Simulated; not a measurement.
Method: PBE, scalar-relativistic; no spin polarisation; PAW, 420 eV, 10×10×6 k-mesh, Gaussian smearing of 0.05 eV. The datasets are the program's generated set soft_2.

A crystal of composition XAs, relaxed at this level of theory, gives this pattern between 10° and 80°.

Cu Kα1 powder pattern (kinematic, no thermal factors).
2θ (°) (relative intensity): 26.37 (10), 30.81 (100), 38.67 (64), 49.11 (38), 49.41 (28), 54.29 (10), 56.59 (8), 59.10 (17), 64.19 (15), 72.22 (9), 76.21 (21), 76.44 (8)

Which lattice and cell does the pattern come from?

Hexagonal, space group P6_3/mmc (No. 194), a = 3.707 Å, b = 3.707 Å, c = 6.754 Å, α = 90.00°, β = 90.00°, γ = 120.00°. The line positions fix the lattice at most, not the space group, and lines under 1 % of the strongest aren't listed; this is the group of the computed cell.

The calculation on XAs, where X is one element, gave:

```
Band gap                                              : zero (metallic)
Density of states at the Fermi level                  : 0.45 states/(eV·atom)
Bader charges                                         : X 1.54; As -1.54 e
f electrons (orthogonalised atomic orbitals)          : X 14.00
Formation energy from the elements (0 K, uncorrected) : -0.81 eV/atom
Bulk modulus (Birch–Murnaghan)                        : 121 GPa
Pressure derivative B0′                               : 4.2
```

Sites: X on 2c, As on 2a.

Which element is X?
A. W
B. Hf
C. Lu
D. Yb

B. X is Hf, so the compound is HfAs.

The cell came from substitution into a structure type; no database entry of this phase was matched, which doesn't show that none exists.

For elements this heavy, spin–orbit coupling would shift levels and gaps; it isn't included here.

Wall times with 4 atoms in the input, where recorded: PBE fixed-volume relaxation (7 runs), 14 to 35 s each; PBE single point, 49 s. They ran on 2 threads of Arm Neoverse V1. Launch command: `dft run input.yaml --threads 2 --pin off --max-ram 2662MiB --backend cpu --events-out ev --progress --plain --runs-dir out`. Each time covers all that its run computed. The hosts were shared, and the program was a development build.
